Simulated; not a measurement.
Computed with an electronic-structure code, DFT PBE, scalar-relativistic, plane waves, PAW. Settings: cutoff 420 eV, Γ-centred meshes spaced at most about 0.3 Å⁻¹, and about 0.25 Å⁻¹ or finer for metals (2π included), Gaussian smearing. No spin polarisation.

Temperature and zero-point effects are left out.

Two forms of Zr₂Cl were relaxed alike.

A.

```
CELL_PARAMETERS angstrom
3.30557 0.00000 0.00000
-1.65279 2.86271 0.00000
0.00000 0.00000 13.00053
ATOMIC_POSITIONS crystal
Zr 0.33333 0.66667 0.40371
Zr 0.33333 0.66667 0.09629
Zr 0.66667 0.33333 0.90371
Zr 0.66667 0.33333 0.59629
Cl 0.00000 0.00000 0.25000
Cl 0.00000 0.00000 0.75000
```

B.

```
CELL_PARAMETERS angstrom
1.67027 0.96433 15.18789
-1.67027 0.96433 15.18789
0.00000 -1.92866 15.18789
ATOMIC_POSITIONS crystal
Zr 0.08268 0.08268 0.08268
Zr 0.36148 0.36148 0.36148
Zr 0.91732 0.91732 0.91732
Zr 0.63852 0.63852 0.63852
Cl 0.78839 0.78839 0.78839
Cl 0.21161 0.21161 0.21161
```

**Question.** Which would you expect to be lower, and how large is the difference?

**Answer.** B is lower, by 258 meV/atom. A has space group P6_3/mmc (No. 194), 20.5 Å³/atom and no gap on its mesh; B has space group R-3m (No. 166), 24.5 Å³/atom and no gap. Counting Cl atoms around Zr (those within 1.25 times the shortest such distance or 1.15 times the sum of covalent radii, 1.27 where that leaves under three; a plus sign parts nearer from farther groups; the shortest distance is added where it exceeds 1.18 times the sum of covalent radii; a slash parts the counts of unlike sites), A has Zr 3 and B has Zr 3/3+3 from 4.7 Å. In A, Zr has 3 Cl at 2.76 Å and 9 Zr at 3.15–3.31 Å; around Cl lie 6 Zr at 2.76 Å and 6 Cl at 3.31 Å. In B, Zr on its first site has 3 Cl at 2.62 Å, 3 Zr at 3.15 Å and 6 Zr at 3.34 Å; around Zr on its second site lie 12 Zr at 3.15–3.34 Å; Cl is surrounded by 3 Zr at 2.62 Å. Both come from invented guesses.

Cells relaxed within their symmetry can be saddle points.
